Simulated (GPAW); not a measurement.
Wanted: an ASE script for a GPAW 26.7.0 run.

```yaml
Task: single point
Functional: r2SCAN
Potentials_or_basis: GPAW PAW data sets (gpaw-data 1.2.1)
Cutoff: 600 eV
Basis: pw
k_mesh: 6 × 6 × 4
Occupations: gaussian, width 0.05 eV
Spin: collinear spin, ferromagnetic start
Starting_moments: "[1.0, 0.0, 0.0] μB"
Fixed_moment: 1 μB
Maxiter: 150
```

Crystal: PdS2.

```
CELL_PARAMETERS angstrom
3.51405 0.00000 0.00000
-1.75703 3.04326 0.00000
0.00000 0.00000 5.66889
ATOMIC_POSITIONS crystal
Pd 0.00000 0.00000 0.00000
S 0.33333 0.66667 0.25200
S 0.66667 0.33333 0.74800
```

The cell comes from a database or a generator and needn't be the stable form of this composition.

One way to write it, as run:

run.py

```python
from ase import Atoms
from ase.dft.bandgap import bandgap
from ase.io import write
from ase.units import GPa
from gpaw import GPAW, PW

atoms = Atoms(['Pd', 'S', 'S'],
              cell=[[3.5140515097, 0.0, 0.0],
                    [-1.7570257548, 3.0432578776, 0.0],
                    [0.0, 0.0, 5.66889441]],
              scaled_positions=[[0.0, 0.0, 0.0],
                                [0.3333333333, 0.6666666667, 0.252],
                                [0.6666666667, 0.3333333333, 0.748]],
              pbc=True)
atoms.set_initial_magnetic_moments([1.0, 0.0, 0.0])

calc = GPAW(mode=PW(600),
            xc='MGGA_X_R2SCAN+MGGA_C_R2SCAN',
            kpts={'size': (6, 6, 4), 'gamma': True},
            occupations={'name': 'methfessel-paxton', 'order': 0, 'width': 0.05, 'fixmagmom': True},
            nbands=26,
            convergence={'density': 1e-05, 'energy': 1e-05},
            maxiter=150,
            txt='gpaw.txt')
atoms.calc = calc
energy = atoms.get_potential_energy()
forces = atoms.get_forces()
stress = atoms.get_stress()
calc.write('gs.gpw')
write('result.traj', atoms)
print(f'Energy: {energy:.6f} eV')
print('Forces (eV/A):')
print(forces.round(4))
print('Stress (GPa):', (stress / GPa).round(3))
print('Moments:', calc.get_magnetic_moments().round(3))
print('Fermi levels:', calc.get_fermi_levels().round(4), 'eV')
```

Potentials or basis: GPAW PAW data sets (gpaw-data 1.2.1), pw.

Command:

```console
$ OMP_NUM_THREADS=1 python run.py
```

Results of the run:

```json
{
 "Pressure": "-6.8 GPa",
 "Largest force": "0.938 eV/Å",
 "Net moment": "1.00 μB per cell",
 "Site moments": "Pd +0.26; S +0.23 μB"
}
```

Caveat: the gap line of the log is wrong at fixed moment; the PAW data sets were made with another functional, which shifts forces and pressure a little; the total moment is fixed, so each spin has its own Fermi level.

It took 2.6 min on 1 thread of Arm Neoverse V1, on a shared host, peak memory 0.31 GiB.
